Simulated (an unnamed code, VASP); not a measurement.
One calculation of HgSe, two programs

The input INCAR:

```
SYSTEM = HgSe
PREC = Accurate
ENCUT = 520
EDIFF = 1E-6
ISMEAR = 0
SIGMA = 0.05
LREAL = .False.
LASPH = .True.
NELM = 100
ALGO = Normal
ISIF = 2
LWAVE = .False.
LCHARG = .False.
GGA = CA
NBANDS = 16
```

The input KPOINTS:

```
Automatic mesh
0
Gamma
  6 6 6
  0 0 0
```

Contents of POSCAR:

```
HgSe
1.0
    3.4734929234      0.0000000000      0.0000000000
    0.0000000000      3.4734929234      0.0000000000
    0.0000000000      0.0000000000      3.4734929234
Hg Se
1 1
Direct
    0.0000000000      0.0000000000      0.0000000000
    0.5000000000      0.5000000000      0.5000000000
```

Input for the unnamed code:

```yaml
crystal:
  lattice:
    - [3.4734929234, 0.0, 0.0]
    - [0.0, 3.4734929234, 0.0]
    - [0.0, 0.0, 3.4734929234]
  atoms:
    - { symbol: Hg, position: [0.0, 0.0, 0.0] }
    - { symbol: Se, position: [0.5, 0.5, 0.5] }
basis:
  ecutwfc: 420
kpoints:
  mp_grid: { grid: [6, 6, 6] }
hamiltonian:
  xc: lda
scf:
  occupations: { method: gaussian, width: 0.05 }
output:
  forces: true
  stress: true
  eigenvalues: true
```

Measurements of this composition are mostly on another form, of space group No. 216.

Alike in both runs: task single point; functional LDA; k mesh 6 × 6 × 6; occupations gaussian, width 0.05 eV; no spin polarisation.

|  | VASP | unnamed code |
| --- | --- | --- |
| version | VASP 6.6.1 | unnamed code |
| potentials or method | VASP PAW LDA potentials, release 64 (Hg, Se) | scalar-relativistic, plane waves, PAW |
| plane-wave cutoff (eV) | 520 | 420 |
| valence electrons in the cell | 18 | 36 |

The unnamed code gave:

- gap on the k mesh at the Fermi level (eV): none
- pressure (GPa): 0.4

Q: Estimate VASP's values.

A: gap on the k mesh at the Fermi level (eV): none; pressure (GPa): 1.0.

A gap of «none» marks a metal or a gap that the smearing closes. The two sets of potentials don't hold the same shells in valence.

Spin-orbit coupling is left out, which matters for the levels of Hg.

Run times:

- unnamed code: 2.2 s of wall time on 1 thread (processor not recorded), started by `dft run input.yaml --threads 1 --pin off --max-ram 1228MiB --backend cpu --events-out ev --progress --plain --runs-dir out`.

Each run was timed once on a shared host, so it is rough. A run may also have computed things that aren't shown. The unnamed code was a development build. These times show the scale of the cost.
